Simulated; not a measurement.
Zincblende alloy of GaSb and InAs (12 of 32 Ga sites, 12 of 32 Sb sites exchanged), 64 atoms

PAW, plane waves. PBEsol relaxation of volume and atoms (shape held) at the single k point (¼, ¼, ¼) without its symmetry partners; single points on the relaxed atoms at the Γ point alone, onto which points of the small cell's zone fold. Arrangement: quasirandom. No spin–orbit coupling unless named.

Relaxed structure:

```cif
data_structure
_symmetry_space_group_name_H-M 'P 1'
_symmetry_Int_Tables_number 1
_cell_length_a 12.1960
_cell_length_b 12.1960
_cell_length_c 12.1960
_cell_angle_alpha 90.000
_cell_angle_beta 90.000
_cell_angle_gamma 90.000
_cell_volume 1814.07
loop_
_atom_site_label
_atom_site_type_symbol
_atom_site_fract_x
_atom_site_fract_y
_atom_site_fract_z
_atom_site_occupancy
In1 In 0.99876 0.99602 0.01321 1
In2 In 0.00027 0.49258 0.00369 1
In3 In 0.50630 0.00099 0.48475 1
In4 In 0.50891 0.49247 0.49070 1
In5 In 0.25122 0.25121 0.48706 1
In6 In 0.23303 0.74890 0.49601 1
In7 In 0.25325 0.00079 0.24744 1
In8 In 0.23882 0.50114 0.75663 1
In9 In 0.74472 0.49557 0.24529 1
In10 In 0.00351 0.25658 0.24796 1
In11 In 0.00383 0.25297 0.75291 1
In12 In 0.50284 0.75170 0.75398 1
Ga1 Ga 0.00025 0.99221 0.49229 1
Ga2 Ga 0.00746 0.50431 0.49745 1
Ga3 Ga 0.49482 0.99685 0.00843 1
Ga4 Ga 0.50574 0.50469 0.01222 1
Ga5 Ga 0.24653 0.24906 0.00262 1
Ga6 Ga 0.25930 0.75701 0.01107 1
Ga7 Ga 0.74728 0.25237 0.00741 1
Ga8 Ga 0.74664 0.25198 0.49318 1
Ga9 Ga 0.75137 0.75019 0.01304 1
Ga10 Ga 0.74762 0.75714 0.48959 1
Ga11 Ga 0.24934 0.00066 0.75107 1
Ga12 Ga 0.24502 0.49983 0.25364 1
Ga13 Ga 0.74874 0.98510 0.24879 1
Ga14 Ga 0.75376 0.00044 0.75143 1
Ga15 Ga 0.75241 0.50215 0.74769 1
Ga16 Ga 0.99678 0.76200 0.25036 1
Ga17 Ga 0.00047 0.74311 0.74382 1
Ga18 Ga 0.50071 0.24690 0.25484 1
Ga19 Ga 0.50171 0.24801 0.75971 1
Ga20 Ga 0.50616 0.75391 0.23872 1
As1 As 0.13115 0.13138 0.12284 1
As2 As 0.11276 0.62099 0.62493 1
As3 As 0.62321 0.63090 0.12310 1
As4 As 0.38265 0.87327 0.12487 1
As5 As 0.86798 0.36831 0.12060 1
As6 As 0.86939 0.86800 0.13366 1
As7 As 0.38094 0.12935 0.36491 1
As8 As 0.12509 0.38887 0.37439 1
As9 As 0.12916 0.36697 0.88546 1
As10 As 0.11371 0.87883 0.36784 1
As11 As 0.62590 0.35976 0.36840 1
As12 As 0.62804 0.86643 0.36239 1
Sb1 Sb 0.12418 0.11416 0.61812 1
Sb2 Sb 0.12749 0.63517 0.13303 1
Sb3 Sb 0.62445 0.12054 0.13039 1
Sb4 Sb 0.63009 0.13033 0.62963 1
Sb5 Sb 0.63550 0.62794 0.61928 1
Sb6 Sb 0.37439 0.37429 0.13062 1
Sb7 Sb 0.37900 0.37092 0.63196 1
Sb8 Sb 0.36990 0.87998 0.62262 1
Sb9 Sb 0.87383 0.38087 0.61495 1
Sb10 Sb 0.87523 0.87371 0.62196 1
Sb11 Sb 0.37237 0.12221 0.88037 1
Sb12 Sb 0.37730 0.62846 0.36276 1
Sb13 Sb 0.37574 0.62453 0.89088 1
Sb14 Sb 0.86985 0.11713 0.37427 1
Sb15 Sb 0.86710 0.12646 0.88168 1
Sb16 Sb 0.88048 0.63100 0.37518 1
Sb17 Sb 0.87116 0.62894 0.87492 1
Sb18 Sb 0.13003 0.86721 0.87330 1
Sb19 Sb 0.62682 0.38028 0.87982 1
Sb20 Sb 0.63276 0.88218 0.88757 1
```

(1) What are the mean bond lengths by pair (pairs within 1.2 times the sum of covalent radii, less contacts 15 % beyond the pair's median; cation–cation pairs of compounds aside; long ionic contacts are cut short by that bound)?

(2) What gap lies between the top filled and the lowest empty level in the single points?

Results:

(1) As–Ga 2.489 ± 0.019 Å (standard deviation, 24 bonds); As–In 2.653 ± 0.019 Å (standard deviation, 24 bonds); Ga–Sb 2.645 ± 0.021 Å (standard deviation, 56 bonds); In–Sb 2.784 ± 0.021 Å (standard deviation, 24 bonds).

(2) HSE06 0.54 eV (47 s on NVIDIA GB200).
